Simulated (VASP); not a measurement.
A run of VASP 6.6.1 is set up as follows.

Contents of POSCAR:

```
CdO
1.0
    0.0000000000      2.1055000000      2.1055000000
    2.1055000000      0.0000000000      2.1055000000
    2.1055000000      2.1055000000      0.0000000000
Cd O
1 1
Direct
    0.0000000000      0.0000000000      0.0000000000
    0.5000000000      0.5000000000      0.5000000000
```

File INCAR.step1:

```
PREC     = Accurate       # precision mode
ENCUT    = 520            # plane-wave cutoff, eV
EDIFF    = 1E-5           # SCF threshold, eV
ISMEAR   = -1             # smearing method
SIGMA    = 0.05           # smearing width, eV
LREAL    = False          # projectors in reciprocal space
LASPH    = True           # aspherical terms in the spheres
NELM     = 60             # most SCF steps
ALGO     = Normal         # electronic algorithm
ISIF     = 2              # what is computed and relaxed
LWAVE    = True           # write WAVECAR
LCHARG   = False          # write CHGCAR
NBANDS   = 16             # bands
GGA      = PE             # functional
```

The input INCAR.step2:

```
PREC     = Accurate       # precision mode
ENCUT    = 520            # plane-wave cutoff, eV
EDIFF    = 1E-7           # SCF threshold, eV
ISMEAR   = -1             # smearing method
SIGMA    = 0.05           # smearing width, eV
LREAL    = False          # projectors in reciprocal space
LASPH    = True           # aspherical terms in the spheres
NELM     = 60             # most SCF steps
ALGO     = Normal         # electronic algorithm
ISIF     = 2              # what is computed and relaxed
LWAVE    = False          # write WAVECAR
LCHARG   = False          # write CHGCAR
GGA      = PE             # functional
LHFCALC  = True           # exact exchange
HFSCREEN = 0.2            # screening, 1/A
PRECFOCK = Fast         
NBANDS   = 16             # bands
ISTART   = 1
```

Contents of KPOINTS:

```
Automatic mesh
0
Gamma
  8 8 8
```

Potentials or basis: VASP PAW PBE potentials, release 64 (Cd, O).

Run with:

```sh
$ cat potpaw_PBE.64/Cd/POTCAR potpaw_PBE.64/O/POTCAR > POTCAR
$ cp INCAR.step1 INCAR
$ mpirun -np 1 vasp_std > vasp.out
$ cp INCAR.step2 INCAR
$ mpirun -np 1 vasp_std > vasp.out
```

(1) What does it give for the pressure?

(2) Estimate the band gap on the k mesh.

## Answers

(1) 113.6 GPa.

(2) 1.83 eV, indirect (least direct gap 5.06 eV).

Caveat: the pressure on the cell as given is tens of GPa; the PAW data sets were made with another functional, which shifts forces and pressure a little.

The HSE06 single point behind this (2 atoms in its input) took 56 min of wall time on one MPI rank of AMD EPYC 7R13 (Zen 3). The host was shared with other jobs, which can slow a run.
